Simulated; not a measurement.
Elements on the sites of an ideal bcc lattice, at a guessed lattice constant:

```yaml
crystal:
  lattice:
    - [6.60996, 0.00000, 0.00000]
    - [0.00000, 6.60996, 0.00000]
    - [0.00000, 0.00000, 6.60996]
  atoms:
    - { symbol: Al, position: [0.00000, 0.00000, 0.00000] }
    - { symbol: Al, position: [0.00000, 0.50000, 0.50000] }
    - { symbol: Al, position: [0.25000, 0.75000, 0.25000] }
    - { symbol: Al, position: [0.50000, 0.50000, 0.50000] }
    - { symbol: Ti, position: [0.25000, 0.25000, 0.25000] }
    - { symbol: Ti, position: [0.75000, 0.25000, 0.75000] }
    - { symbol: Ti, position: [0.25000, 0.75000, 0.75000] }
    - { symbol: Ti, position: [0.75000, 0.75000, 0.75000] }
    - { symbol: Mo, position: [0.00000, 0.00000, 0.50000] }
    - { symbol: Mo, position: [0.75000, 0.25000, 0.25000] }
    - { symbol: Mo, position: [0.25000, 0.25000, 0.75000] }
    - { symbol: Mo, position: [0.75000, 0.75000, 0.25000] }
    - { symbol: Hf, position: [0.50000, 0.00000, 0.00000] }
    - { symbol: Hf, position: [0.00000, 0.50000, 0.00000] }
    - { symbol: Hf, position: [0.50000, 0.50000, 0.00000] }
    - { symbol: Hf, position: [0.50000, 0.00000, 0.50000] }
```

Cell and atoms were relaxed without symmetry on coarser meshes and computed once more. Method: DFT PBEsol, scalar-relativistic, plane waves, PAW.

Settings: cutoff 420 eV, Γ-centred mesh 5×5×5 on the computed 16-atom cell, Gaussian smearing of 0.10 eV; no spin polarisation.

The relaxation ran on 2×2×2 (shifted) k points with a smearing of 0.1 eV, from sites shaken by 0.02 Å.

Task: What does the relaxation give?

Result: A volume of 17.00 Å³/atom and no gap on the mesh. It lies 0.13 eV/atom below the elements' standard states (static lattices, no corrections for gases). The atoms leave their sites by 0.23 Å (root mean square) and 0.35 Å at most, and the cell stretches by up to 8.4 % at fixed volume.

```
Al Ti Mo Hf
1.0
     7.01755   -0.03629    0.04080
    -0.03629    6.21141    0.03007
     0.04080    0.03007    6.24228
Al Ti Mo Hf
4 4 4 4
Direct
  0.95911 0.00513 0.99417
  0.03834 0.48598 0.50862
  0.22170 0.76642 0.24200
  0.46793 0.49907 0.49903
  0.23278 0.22090 0.22834
  0.74933 0.26853 0.71538
  0.23648 0.78880 0.77310
  0.76802 0.74173 0.71348
  0.99625 0.00761 0.50068
  0.76435 0.26123 0.27697
  0.24947 0.22859 0.76847
  0.77905 0.72838 0.29158
  0.53721 0.99731 0.00883
  0.99057 0.49349 0.99771
  0.50243 0.50802 0.01094
  0.49713 0.99368 0.48974
```

The final mesh leaves forces up to 0.22 eV/Å and stresses up to 0.6 GPa: the relaxation ran on a coarser mesh, so the cell's shape, its bonds and its energy belong partly to that mesh.

Spin-orbit coupling is left out, which matters for the bands of heavy elements. Spin polarisation was left out, and a magnetic state may lie lower.

Cost: 2 runs of about 19 core-minutes in all (earlier runs that led there not counted), on Arm Neoverse V1 (shared hosts).